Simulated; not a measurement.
**Is this Al₆Ni₅Pt structure a true minimum?**

It was reached by relaxing an invented guess, and it needn't be the stable form of this composition.

The calculation used DFT PBE, scalar-relativistic, plane waves, PAW. Settings: cutoff 420 eV, Γ-centred mesh 10×10×6 on the computed 12-atom cell, Gaussian smearing of 0.10 eV; no spin polarisation.

The cell below (12 atoms, space group P4/mmm (No. 123)) is relaxed within its symmetry.

```xyz
12
Lattice="4.1254 0.0000 0.0000 0.0000 4.1254 0.0000 0.0000 0.0000 8.8708" Properties=species:S:1:pos:R:3 pbc="T T T"
Al    2.0627    0.0000    0.0000
Al    2.0627    0.0000    2.8633
Al    2.0627    0.0000    6.0075
Al    0.0000    2.0627    0.0000
Al    0.0000    2.0627    2.8633
Al    0.0000    2.0627    6.0075
Ni    2.0627    2.0627    1.4234
Ni    2.0627    2.0627    7.4474
Ni    0.0000    0.0000    1.4523
Ni    0.0000    0.0000    4.4354
Ni    0.0000    0.0000    7.4184
Pt    2.0627    2.0627    4.4354
```

For the test it was strained at random (σ = 1.5 % a component), the atoms were moved at random (σ = 0.15 Å), and all was relaxed again on a coarse 6×6×4 mesh (in the run’s order of axes) with 0.20 eV smearing, with no symmetry imposed.

These runs have no spin–orbit coupling, which can matter for Pt. Trial moments died out on the coarse mesh, so the last step has no spin; another magnetic start might hold.

Question: What happens?

Answer: It returns, within 1 meV/atom of the unmoved cell on that mesh and with the same symmetry when read at 0.1 Å. No instability shows in this cell; modes of other wave vectors, which need another repeat, aren't tested.

Wall times with 12 atoms in the input, where recorded: PBE single point (2 runs), 18 to 31 s each; PBE cell relaxation (2 runs), 5.4 to 5.7 min each. They ran on 4 threads of AMD EPYC (Zen 3). Launch command: `dft run input.yaml --threads 4 --pin off --max-ram 8192MiB --backend cpu --events-out ev --progress --plain --runs-dir out`. This isn't a like-for-like benchmark. The hosts were shared with other jobs. The program was a development build.
